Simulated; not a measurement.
Theory: DFT PBE, scalar-relativistic, plane waves, PAW. All cells share a 420 eV cutoff and Γ-centred k meshes spaced at most about 0.3 Å⁻¹ (about 0.25 or finer for metals, 2π included). No spin polarisation in the final relaxations.

These are static total energies at zero pressure.

Two relaxed structures of GaAg3S2:

A.

```
Ga Ag S
1.0
     5.15066    0.00000    0.00000
     0.00000    5.15066    0.00000
     0.00000    0.00000    5.34214
Ga Ag S
1 3 2
Direct
  0.00000 0.00000 0.50000
  0.50000 0.50000 0.50000
  0.50000 0.50000 0.00000
  0.00000 0.00000 0.00000
  0.00000 0.50000 0.00000
  0.50000 0.00000 0.00000
```

B.

```
Ga Ag S
1.0
     5.53017    0.00000    0.00000
    -2.76509    4.78927    0.00000
     0.00000    0.00000    7.37894
Ga Ag S
1 3 2
Direct
  0.00000 0.00000 0.50000
  0.50000 0.00000 0.00000
  0.00000 0.50000 0.00000
  0.50000 0.50000 0.00000
  0.00000 0.00000 0.21361
  0.00000 0.00000 0.78639
```

Question: Which would you expect to be lower, and how large is the difference?

Answer: A is lower, by 8 meV/atom. A has space group P4/mmm (No. 123), 23.6 Å³/atom and no gap on its mesh; B has space group P6/mmm (No. 191), 32.6 Å³/atom and no gap. Counting S atoms around Ag and Ga (those within 1.25 times the shortest such distance or 1.15 times the sum of covalent radii; the shortest distance is added where it is long for a bond; a slash parts the counts of unlike sites), A has Ga 8 from 3.7 Å, Ag 4/8 from 3.7 Å and B has Ga 2, Ag 4 from 3.2 Å. The denser one is the lower, and pressure would at first widen the difference. Even the lower one lies +0.32 eV/atom against the reference forms of the elements (uncorrected), so neither is stable at this level. In A, Ga is surrounded by 2 Ag at 2.67 Å; Ag on its first site is surrounded by 2 Ag at 2.67 Å; around S lie 4 Ag at 2.58 Å; 2 more sites not described. In B, Ga has 2 S at 2.11 Å; around Ag lie 4 Ag at 2.77 Å and 4 S at 3.18 Å; S has 1 Ga at 2.11 Å, 1 S at 3.15 Å and 6 Ag at 3.18 Å. Both come from invented guesses. A third cell relaxed alike, in P6/mmm, lies 205 meV/atom below the lower of the two.

For metals, differences of a few meV/atom aren't resolved. Cells relaxed within their symmetry can be saddle points.

Time and hardware: 3 of the runs behind this (PBE cell relaxation; inputs of 6 atoms) took 31 to 74 s of wall time each, on one thread of AMD EPYC 7R13 (Zen 3). Launch command: `dft run input.yaml --threads 1 --pin off --max-ram 2560MiB --backend cpu --events-out ev --progress --plain --runs-dir out`. The hosts were shared with other jobs. The program was a development build.
